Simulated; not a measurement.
This run works on a generated trial structure, not on a known crystal.

Input and command of a plane-wave DFT calculation:

```yaml
crystal:
  lattice:
    - [5.4699561973, 0.0, 0.0]
    - [-2.7349780987, 4.7371210245, 0.0]
    - [0.0, 0.0, 2.4828878303]
  atoms:
    - { symbol: Ge, position: [0.0, 0.0, 0.5] }
    - { symbol: P, position: [0.5, 0.0, 0.0] }
    - { symbol: P, position: [0.0, 0.5, 0.0] }
    - { symbol: P, position: [0.5, 0.5, 0.0] }
basis:
  ecutwfc: 420
kpoints:
  mp_grid: { grid: [12, 12, 18] }
hamiltonian:
  xc: pbe
scf:
  occupations: { method: gaussian, width: 0.1 }
output:
  forces: true
  stress: true
  eigenvalues: true
  write_density: true
  write_potential: true
  elf: true
  volumetric_format: npy
relax:
  adjacent_minimum: "off"
  f_tol: 0.01
  max_steps: 80
  cell: { stress_tol: 0.05 }
```

```bash
dft run input.yaml --threads 1 --pin off --max-ram 2560MiB --backend cpu --events-out ev --progress --plain --runs-dir out
```

Processor: Intel(R) Xeon(R) Processor @ 2.50GHz (Skylake/Cascade Lake), 1 thread, on a host shared with other jobs.

Question: How long does it run, and how much memory does it take?

Answer: About 5 min, peak memory 0.53 GiB. It solves 19 bands at 190 k points (after reduction by symmetry) with about 1251 plane waves (on the last cell), in 42 SCF iterations over 9 ionic steps.
